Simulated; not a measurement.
Theory: DFT PBE, scalar-relativistic, plane waves, PAW. Settings: cutoff 420 eV, Γ-centred meshes spaced at most about 0.3 Å⁻¹, and about 0.25 Å⁻¹ or finer for metals (2π included), Gaussian smearing. No spin polarisation.

These are static total energies at zero pressure.

Two forms of LaH₂Rh₃ were relaxed alike.

1.

Space group P4/mmm (No. 123). a = 4.541 Å, b = 4.541 Å, c = 3.768 Å, α = 90.00°, β = 90.00°, γ = 90.00°
| atom | site | symmetry | x | y | z |
| --- | --- | --- | --- | --- | --- |
| La | 1a | 4/mmm | 0.0000 | 0.0000 | 0.0000 |
| H | 2f | mmm. | 0.0000 | 0.5000 | 0.0000 |
| Rh | 1c | 4/mmm | 0.5000 | 0.5000 | 0.0000 |
| Rh | 2e | mmm. | 0.0000 | 0.5000 | 0.5000 |

2.

Space group R-3m:H (No. 166). a = 4.677 Å, b = 4.677 Å, c = 12.716 Å, α = 90.00°, β = 90.00°, γ = 120.00°
```json
{"atom": "La", "site": "3b", "symmetry": "-3m", "x": "0.6667", "y": "0.3333", "z": "0.8333"}
{"atom": "H", "site": "6c", "symmetry": "3m", "x": "0.3333", "y": "0.6667", "z": "0.8077"}
{"atom": "Rh", "site": "3a", "symmetry": "-3m", "x": "0.0000", "y": "0.0000", "z": "0.0000"}
{"atom": "Rh", "site": "6c", "symmetry": "3m", "x": "0.3333", "y": "0.6667", "z": "0.9666"}
```

Task: Which is lower in energy, and by how much?

Result: Cell 2 is lower, by 94 meV/atom. Cell 1 has space group P4/mmm (No. 123), 13.0 Å³/atom and no gap on its mesh; cell 2 has space group R-3m (No. 166), 13.4 Å³/atom and no gap. Counting H atoms around La and Rh (those within 1.25 times the shortest such distance or 1.15 times the sum of covalent radii; a slash parts the counts of unlike sites), cell 1 has La 4, Rh 2/4 and cell 2 has La 6, Rh 1/2. The lower one is the more open, so pressure narrows the difference. Both come from invented guesses.

With hydrogen, zero-point motion can shift such differences by 10 meV/atom or more. Cells relaxed within their symmetry can be saddle points.
